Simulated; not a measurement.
Level of theory: DFT PBE, scalar-relativistic, plane waves, PAW. All cells share a 420 eV cutoff and Γ-centred k meshes spaced at most about 0.3 Å⁻¹ (about 0.25 or finer for metals, 2π included). No spin polarisation.

These are static total energies at zero pressure.

Two relaxed structures of Sn3GeTe4:

A.

Space group Pm-3m (No. 221). a = 6.320 Å, b = 6.320 Å, c = 6.320 Å, α = 90.00°, β = 90.00°, γ = 90.00°
```json
{"atom": "Sn", "site": "3c", "symmetry": "4/mm.m", "x": "0.5000", "y": "0.0000", "z": "0.5000"}
{"atom": "Ge", "site": "1a", "symmetry": "m-3m", "x": "0.0000", "y": "0.0000", "z": "0.0000"}
{"atom": "Te", "site": "1b", "symmetry": "m-3m", "x": "0.5000", "y": "0.5000", "z": "0.5000"}
{"atom": "Te", "site": "3d", "symmetry": "4/mm.m", "x": "0.0000", "y": "0.5000", "z": "0.0000"}
```

B.

Space group P4/mmm (No. 123). a = 4.472 Å, b = 4.472 Å, c = 12.624 Å, α = 90.00°, β = 90.00°, γ = 90.00°
```csv
atom,site,symmetry,x,y,z
Sn,1a,4/mmm,0.0000,0.0000,0.0000
Sn,2h,4mm,0.5000,0.5000,0.2529
Ge,1b,4/mmm,0.0000,0.0000,0.5000
Te,2g,4mm,0.0000,0.0000,0.2586
Te,1d,4/mmm,0.5000,0.5000,0.5000
Te,1c,4/mmm,0.5000,0.5000,0.0000
```

Question: Which placement of the atoms is lower in energy, and by how much?

Answer: They are level within the accuracy (4 meV/atom apart, with B the lower in these runs). The two share one framework of sites and differ in which element sits where. A has Sn and Ge ordered on rock salt sites, space group Pm-3m (No. 221), 31.6 Å³/atom and a gap of 0.19 eV on its mesh; B has Sn and Ge ordered on rock salt sites, space group P4/mmm (No. 123), 31.6 Å³/atom and no gap. Counting Te atoms around Ge and Sn (those within 1.25 times the shortest such distance or 1.15 times the sum of covalent radii, 1.27 where that leaves under three; the shortest distance is added where it exceeds 1.18 times the sum of covalent radii), A has Sn 6, Ge 6 from 3.2 Å and B has Sn 6, Ge 6 from 3.0 Å. Both come from invented guesses. The lowest form computed is the arrangement of A in a distorted form (R3m), 16 meV/atom below it.

The k mesh leaves some 4 meV/atom of noise in the energy of each metallic cell. Spin–orbit coupling, which can matter for Te, is left out. Kohn–Sham gaps at this level usually fall short of measured ones. The missing spin–orbit coupling can work the other way here. Cells relaxed within their symmetry can be saddle points.
